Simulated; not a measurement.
# LuAs₃: relaxation

Launch command:

```bash
dft run input.yaml --threads 2 --pin off --max-ram 2560MiB --backend cpu --events-out ev --progress --plain --runs-dir out
```

The input file (plane waves):

```yaml
crystal:
  lattice:
    - [4.43473042, 0.00989556, -0.01393825]
    - [0.00989556, 4.40968441, -0.00600921]
    - [-0.01393825, -0.00600921, 4.42528156]
  atoms:
    - { symbol: Lu, position: [0.008441, 0.980366, 0.97241] }
    - { symbol: As, position: [0.00429, 0.491711, 0.497137] }
    - { symbol: As, position: [0.516651, 0.036732, 0.522508] }
    - { symbol: As, position: [0.502517, 0.50743, 0.98033] }
kpoints:
  mp_grid: { grid: [4, 4, 4], shift: [0.0, 0.0, 0.0] }
magnetization:
  spin_polarized: false
scf:
  occupations: { method: fermi_dirac }
  lower_state_search: "off"
hamiltonian:
  pseudopotentials: { kind: paw }
  xc: r2scan
basis:
  ecutwfc: 500
  fft_grid_basis: typed
relax:
  max_steps: 40
  cell: { p_target: 0.0 }
output:
  forces: true
  stress: true
  eigenvalues: true
  bader: true
  populations: true
  elf: true
  write_potential: true
  volumetric_format: npy
  dos:
    e_range: [-12, 8]
    de: 0.05
    projected: { site_lists: { As: [As], Lu: [Lu] } }
  write_density: true
checkpoint:
  read: saved_state
```

Origin of the cell: a known structure type with other elements, at an estimated volume, so it need not be a known compound.

The smearing width isn't typed, so it takes its default of 0.1 eV.

The saved state is a converged single point of the same cell.

Excerpt of the output:

```
SCF iter   1: F=-29338.794396 eV  HF=-29338.793029 eV  Δρ=9.04e-4  dr2=4.50e-4  dr2_τ=1.44e-4
SCF iter   2: F=-29338.794549 eV  HF=-29338.794360 eV  Δρ=5.18e-4  dr2=1.68e-4  dr2_τ=2.03e-5
SCF iter   3: F=-29338.794541 eV  HF=-29338.794633 eV  Δρ=1.95e-4  dr2=3.52e-5  dr2_τ=1.93e-6
SCF iter   4: F=-29338.794614 eV  HF=-29338.794610 eV  Δρ=1.02e-4  dr2=7.67e-6  dr2_τ=7.78e-7
SCF iter   5: F=-29338.794616 eV  HF=-29338.794615 eV  Δρ=4.73e-5  dr2=1.64e-6  dr2_τ=1.75e-7
SCF iter   6: F=-29338.794617 eV  HF=-29338.794617 eV  Δρ=1.61e-5  dr2=2.68e-7  dr2_τ=1.02e-8
SCF iter   7: F=-29338.794617 eV  HF=-29338.794617 eV  Δρ=6.28e-6  dr2=5.73e-8  dr2_τ=1.23e-9
relax step   1: F+E_penalty+E_count = -29338.794617 eV  Δ(F+E_penalty+E_count) = +0.000e0 eV  max|allowed force component| = 4.064e-1 eV/Å  Δτ_max = 0.0000 Å  P = -5.478 GPa  Ω = 86.538 Å³  ( […]
relax step   2: F+E_penalty+E_count = -29338.978729 eV  Δ(F+E_penalty+E_count) = -1.841e-1 eV  max|allowed force component| = 1.590e-1 eV/Å  Δτ_max = 0.1193 Å  P = +3.775 GPa  Ω = 76.209 Å³ […]
relax step   3: F+E_penalty+E_count = -29339.016909 eV  Δ(F+E_penalty+E_count) = -3.818e-2 eV  max|allowed force component| = 1.212e-1 eV/Å  Δτ_max = 0.0158 Å  P = -0.194 GPa  Ω = 79.438 Å³ […]
relax step   4: F+E_penalty+E_count = -29339.029263 eV  Δ(F+E_penalty+E_count) = -1.235e-2 eV  max|allowed force component| = 9.593e-2 eV/Å  Δτ_max = 0.0891 Å  P = -0.166 GPa  Ω = 79.670 Å³ […]
relax step   5: F+E_penalty+E_count = -29339.026024 eV  Δ(F+E_penalty+E_count) = +3.239e-3 eV  max|allowed force component| = 6.745e-2 eV/Å  Δτ_max = 0.0399 Å  P = +0.270 GPa  Ω = 79.571 Å³ […]
relax step   6: F+E_penalty+E_count = -29339.030349 eV  Δ(F+E_penalty+E_count) = -1.086e-3 eV  max|allowed force component| = 6.876e-2 eV/Å  Δτ_max = 0.0272 Å  P = +0.054 GPa  Ω = 79.424 Å³ […]
relax step   7: F+E_penalty+E_count = -29339.037782 eV  Δ(F+E_penalty+E_count) = -7.433e-3 eV  max|allowed force component| = 4.837e-2 eV/Å  Δτ_max = 0.0204 Å  P = -0.136 GPa  Ω = 79.953 Å³ […]
relax step   8: F+E_penalty+E_count = -29339.060124 eV  Δ(F+E_penalty+E_count) = -2.234e-2 eV  max|allowed force component| = 7.328e-2 eV/Å  Δτ_max = 0.0193 Å  P = +0.540 GPa  Ω = 80.094 Å³ […]
relax step   9: F+E_penalty+E_count = -29339.082721 eV  Δ(F+E_penalty+E_count) = -2.260e-2 eV  max|allowed force component| = 8.574e-2 eV/Å  Δτ_max = 0.0164 Å  P = +1.759 GPa  Ω = 80.505 Å³ […]
relax step  10: F+E_penalty+E_count = -29339.131895 eV  Δ(F+E_penalty+E_count) = -4.917e-2 eV  max|allowed force component| = 7.348e-2 eV/Å  Δτ_max = 0.0293 Å  P = -0.066 GPa  Ω = 82.822 Å³ […]
relax step  11: F+E_penalty+E_count = -29339.206726 eV  Δ(F+E_penalty+E_count) = -7.483e-2 eV  max|allowed force component| = 1.592e-1 eV/Å  Δτ_max = 0.0386 Å  P = +0.216 GPa  Ω = 83.054 Å³ […]
relax step  12: F+E_penalty+E_count = -29339.340127 eV  Δ(F+E_penalty+E_count) = -1.334e-1 eV  max|allowed force component| = 2.174e-1 eV/Å  Δτ_max = 0.0317 Å  P = +0.841 GPa  Ω = 82.939 Å³ […]
[… 2 lines left out …]
relax step  15: F+E_penalty+E_count = -29339.556357 eV  Δ(F+E_penalty+E_count) = +8.526e-2 eV  max|allowed force component| = 1.188e0 eV/Å  Δτ_max = 0.1944 Å  P = +2.766 GPa  Ω = 84.704 Å³  e […]
relax step  16: F+E_penalty+E_count = -29339.704257 eV  Δ(F+E_penalty+E_count) = -6.264e-2 eV  max|allowed force component| = 2.285e-1 eV/Å  Δτ_max = 0.0862 Å  P = +0.982 GPa  Ω = 84.037 Å³ […]
relax step  17: F+E_penalty+E_count = -29339.718096 eV  Δ(F+E_penalty+E_count) = -1.384e-2 eV  max|allowed force component| = 3.218e-1 eV/Å  Δτ_max = 0.0641 Å  P = +0.173 GPa  Ω = 85.613 Å³ […]
relax step  18: F+E_penalty+E_count = -29339.732406 eV  Δ(F+E_penalty+E_count) = -1.431e-2 eV  max|allowed force component| = 1.163e-1 eV/Å  Δτ_max = 0.0536 Å  P = -0.295 GPa  Ω = 85.148 Å³ […]
relax step  19: F+E_penalty+E_count = -29339.734583 eV  Δ(F+E_penalty+E_count) = -2.178e-3 eV  max|allowed force component| = 2.428e-2 eV/Å  Δτ_max = 0.0249 Å  P = -0.046 GPa  Ω = 85.177 Å³ […]
relax step  20: F+E_penalty+E_count = -29339.734731 eV  Δ(F+E_penalty+E_count) = -1.472e-4 eV  max|allowed force component| = 1.917e-3 eV/Å  Δτ_max = 0.0045 Å  P = -0.029 GPa  Ω = 85.109 Å³ […]
relax step  21: F+E_penalty+E_count = -29339.792610 eV  Δ(F+E_penalty+E_count) = -5.788e-2 eV  max|allowed force component| = 3.262e-3 eV/Å  Δτ_max = 0.0000 Å  P = +0.824 GPa  Ω = 85.109 Å³  stress off target by 2.41e0 GPa […]
relax step  22: F+E_penalty+E_count = -29339.819241 eV  Δ(F+E_penalty+E_count) = -2.663e-2 eV  max|allowed force component| = 1.919e-2 eV/Å  Δτ_max = 0.0134 Å  P = +0.261 GPa  Ω = 85.939 Å³ […]
relax step  23: F+E_penalty+E_count = -29339.819483 eV  Δ(F+E_penalty+E_count) = -2.423e-4 eV  max|allowed force component| = 1.125e-1 eV/Å  Δτ_max = 0.0622 Å  P = -0.256 GPa  Ω = 86.582 Å³ […]
relax step  24: F+E_penalty+E_count = -29339.827074 eV  Δ(F+E_penalty+E_count) = -7.591e-3 eV  max|allowed force component| = 1.873e-2 eV/Å  Δτ_max = 0.0588 Å  P = +0.109 GPa  Ω = 86.165 Å³ […]
relax step  25: F+E_penalty+E_count = -29339.827235 eV  Δ(F+E_penalty+E_count) = -1.605e-4 eV  max|allowed force component| = 1.244e-3 eV/Å  Δτ_max = 0.0047 Å  P = +0.002 GPa  Ω = 86.263 Å³ […]
relax step  26: F+E_penalty+E_count = -29339.827600 eV  Δ(F+E_penalty+E_count) = -3.655e-4 eV  max|allowed force component| = 1.191e-3 eV/Å  Δτ_max = 0.0000 Å  P = +0.004 GPa  Ω = 86.263 Å³  stress off target by 2.74e-2 GPa […]
SCF 26 converged in 8 iterations: F = -29339.827600 eV  dr2 = 1.47e-11
basis re-selected at this cell: Δ(F+E_penalty+E_count) = -3.655e-4 eV, ΔP = +0.002 GPa vs the last step (what re-selecting the basis moved, of the pressure what is left beyond the Pulay corre […]
SCF converged after 8 iterations
Free energy (F): -29339.827600 eV
Harris-Foulkes:  -29339.827600 eV  (|F-HF|=1.09e-11)
Internal energy: -29339.785707 eV  (E = F + TS)
E sigma→0 (E₀):  -29339.806654 eV
Entropy (-TS):   -0.041893 eV (-10.473 meV/atom)
Fermi energy:    12.889526 eV
--- Per-component energies (eV) ---
  E_band       = -672.292802
  E_kinetic    = 728.267327
  E_local      = -11469.325308  (includes V_loc(G=0)·N_el)
  E_nonlocal   = -1441.496094
  E_hartree    = 5500.622682
  E_xc         = -438.643356
  E_vxc        = -547.447317  (∫ρ·V_xc dr)
  E_paw        = -12924.283196  (= ΣΔE_a)
  E_vpaw       = 1027.230736  (= ΣTr[D̂ρ^β])
  E_aug_tail   = -0.000007  (compensation charges beyond the density's cutoff)
  E_vtau       = 29.232515  (kinetic-family band-sum trace: ∫τ·v_τ [+ j·A + Jᵃ·Aᵃ] dr)
  E_ewald      = -9291.233055
  E_core_change = -3.694700  (= ΣΔE_core)
  E_smearing   = -0.041893  (= −TS)
  Σ components = -29339.827600   (vs F -29339.827600, Δ=0.00e0)
--- Forces (eV/Å), atoms counted from 1 ---
  atom   1  Lu    -0.000589    -0.000359     0.000634
  atom   2  As     0.000560     0.000033    -0.000229
  atom   3  As    -0.000081    -0.000865    -0.000946
  atom   4  As     0.000109     0.001191     0.000540
  max |Σ_I F_I| component: 8.82e-7 eV/Å
--- Stress (GPa, compression-positive) ---
       -0.001748      -0.017979      -0.005613
       -0.017979       0.002503       0.010491
       -0.005613       0.010491       0.012143
  P = ⅓ Tr σ = 0.0043 GPa (0.043 kbar)
--- Relaxed structure (24 steps of the walk, 22 accepted, 2 SCFs on fresh bases) ---
  F+E_penalty+E_count = -29339.827600 eV   max|allowed force component| = 1.191e-3 eV/Å   (the final SCF, on the basis selected at the relaxed cell)
  cell:  # Å, volume = 86.2635 Å³
    - [5.831668, -0.851869, -0.845909]
    - [-0.842087, 3.976285, -0.100365]
    - [-0.848574, -0.096156, 3.974674]
  atoms:
    - { symbol: Lu, position: [0.008027, 1.004123, 0.993055] }
    - { symbol: As, position: [0.007907, 0.504077, 0.492997] }
    - { symbol: As, position: [0.508029, 0.040414, 0.529543] }
    - { symbol: As, position: [0.507935, 0.467625, 0.956789] }
--- Löwdin populations: 4 sites ---
  site symbol       q [e]
     0     Lu     24.4763
     1     As     15.3144
     2     As     15.0351
     3     As     15.0352
  spilling = 0.001986 (of n_electrons = 70.000000)
--- Bader charges: 4 sites ---
  site symbol  charge [e]  shift [e]
     0     Lu      1.7842     0.0001
     1     As     -1.0480     0.0001
     2     As     -0.3684     0.0000
     3     As     -0.3679     0.0000
  estimated error of the sums over rays = 5.8e-4 e
```

Before:

Space group P1 (No. 1); the run's cell has a = 4.435 Å, b = 4.410 Å, c = 4.425 Å, α = 90.16°, β = 90.36°, γ = 89.74°. Shortest distances: As–As 2.90 Å, As–Lu 2.95 Å.

The relaxed structure.

Space group F222 (No. 22); the run's cell has a = 5.954 Å, b = 4.066 Å, c = 4.065 Å, α = 90.23°, β = 109.87°, γ = 109.83°. Shortest distances: As–As 2.45 Å, As–Lu 2.87 Å.

| Quantity | Value |
| --- | --- |
| Free energy lowered by | 258.2 meV/atom |
| Volume change | -0.32 % |
| Final pressure | 0.00 GPa |
| Relaxation steps listed | 26 |

Caveats: no spin-orbit coupling, though heavy elements are present; the k mesh is coarse if the cell is a metal.

The run took 25 min on 2 threads of Arm Neoverse N1, on a shared host, peak memory 0.66 GiB, from a saved density.
